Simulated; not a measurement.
Input

```yaml
crystal:
  lattice:
    - [0.0, 2.0556305681, 2.0556305681]
    - [2.0556305681, 0.0, 2.0556305681]
    - [2.0556305681, 2.0556305681, 0.0]
  atoms:
    - { symbol: Al, position: [0.0, 0.0, 0.0] }
hamiltonian:
  xc: blyp
  pseudopotentials:
    kind: paw
    paw:
      Al: "pseudopotentials/Al.paw"
basis:
  ecutwfc: 420
  fft_grid_basis: typed
kpoints:
  mp_grid: { grid: [7, 7, 7], shift: [0, 0, 0] }
magnetization:
  spin_polarized: false
scf:
  occupations: { method: fermi_dirac, width: 0.1 }
```

Output

```
Engine: dft, x86_64-unknown-linux-gnu
Pseudopotentials: kind: paw
Pseudopotential: Al, paw, valence charge 3, recommended cutoff 420 eV (normal) 
Functional definition: BLYP
  parameter beta = 0.0042
  parameter a = 0.04918
  parameter b = 0.132
  parameter c = 0.2533
  parameter d = 0.349
  exchange = b88_x(beta = beta)
  correlation = lyp_c(a = a, b = b, c = c, d = d)
Crystal: 1 atoms, lattice volume = 17.373 Å³
Basis set: ecut = 420 eV, 331 PW (Γ), exchange–correlation on 40×40×40 points (8 copies of the dense FFT grid, shifted against one another)
Bands: 6, of which v1, the nominal top of the filled ones, is band 2 counted from 1 (1 counted from 0)
Symmetry: 48 space group operations
Space group: Fm-3m (ITA 225), of the structure as read, at distance tolerance 2.6e-5 Å
k-points: 20 of 343
Non-local potential: Al, projectors of the file, l = 0: 2, l = 1: 2, l = 2: 1
PAW form: soft (Blöchl's): semilocal exchange-correlation on the pseudo side does not see the compensation charge
PAW frozen core: Al, regenerated for the run's functional, and the local potential with it (the file was generated under x = pbe(κ = 0.804, μ = 0.2195149727645171), c = pbe(β = 0.06672455060314922))
PAW one-centre angular grid: Al, 110 points (default); XC on 64 Gauss nodes
Initial density: superposition of atomic densities (neutral atoms: chi_scale 0, normalization atom), corrected by the library's trained network
Initial wavefunctions: pseudopotential atomic-orbital guess
Functional: x = b88, c = lyp
SCF iter   1: F=—  HF=-540.554129 eV  |F-HF|=—  |Δ(HF+E_count)|=         —  Δρ=4.74e-3  dr2=4.61e-3  ethr=1.77e-3  ⟨swp⟩=4.7  Hψ=1039  notcnv=0
SCF iter   2: F=—  HF=-540.553636 eV  |F-HF|=—  |Δ(HF+E_count)|=   4.93e-4  Δρ=2.30e-3  dr2=1.08e-3  ethr=1.54e-4  ⟨swp⟩=1.0  Hψ=280  notcnv=0
SCF iter   3: F=—  HF=-540.553565 eV  |F-HF|=—  |Δ(HF+E_count)|=   7.10e-5  Δρ=9.45e-5  dr2=1.60e-6  ethr=3.60e-5  ⟨swp⟩=1.0  Hψ=114  notcnv=0
SCF iter   4: F=—  HF=-540.553570 eV  |F-HF|=—  |Δ(HF+E_count)|=   4.75e-6  Δρ=9.13e-6  dr2=1.50e-8  ethr=5.33e-8  ⟨swp⟩=2.1  Hψ=142  notcnv=0
iter 5 did not close the SCF: its close was put off for the readings that it lacked (scf_convergence_deferred on its scf_iter line)
SCF iter   5: F=-540.553570 eV  HF=-540.553570 eV  |F-HF|=2.44e-11  |Δ(HF+E_count)|=   2.17e-9  Δρ=4.92e-7  dr2=3.19e-11  ethr=4.99e-10  ⟨swp⟩=1.2  Hψ=118  notcnv=0
SCF iter   6: F=-540.553570 eV  HF=-540.553570 eV  |F-HF|=5.68e-13  |Δ(HF+E_count)|=  1.99e-11  Δρ=3.72e-8  dr2=1.58e-13  ethr=1.06e-12  ⟨swp⟩=1.0  Hψ=317  notcnv=0
SCF 1 converged in 6 iterations: F = -540.553570 eV  dr2 = 1.58e-13
SCF converged after 6 iterations
Free energy (F): -540.553570 eV
Harris-Foulkes:  -540.553570 eV  (|F-HF|=5.68e-13)
Internal energy: -540.542326 eV  (E = F + TS)
E sigma→0 (E₀):  -540.547948 eV
Entropy (-TS):   -0.011244 eV (-11.244 meV/atom)
Fermi energy:    7.894124 eV
--- Per-component energies (eV) ---
  E_band       = 10.788860
  E_kinetic    = 22.038973
  E_local      = 8.480346  (includes V_loc(G=0)·N_el)
  E_nonlocal   = 10.986575
  E_hartree    = 0.113373
  E_xc         = -38.117983
  E_vxc        = -26.971794  (∫ρ·V_xc dr)
  E_paw        = -471.792751  (= ΣΔE_a)
  E_vpaw       = -3.971984  (= ΣTr[D̂ρ^β])
  E_aug_tail   = -0.000003  (compensation charges beyond the density's cutoff)
  E_ewald      = -72.262923
  E_core_change = 0.012067  (= ΣΔE_core)
  E_smearing   = -0.011244  (= −TS)
  E_closure    = 0.000000  (closes the sum)
  Σ components = -540.553570   (vs F -540.553570, Δ=0.00e0)
```

Cost: the run behind this took 0.29 s on 4 threads (processor not recorded). The program was a development build.
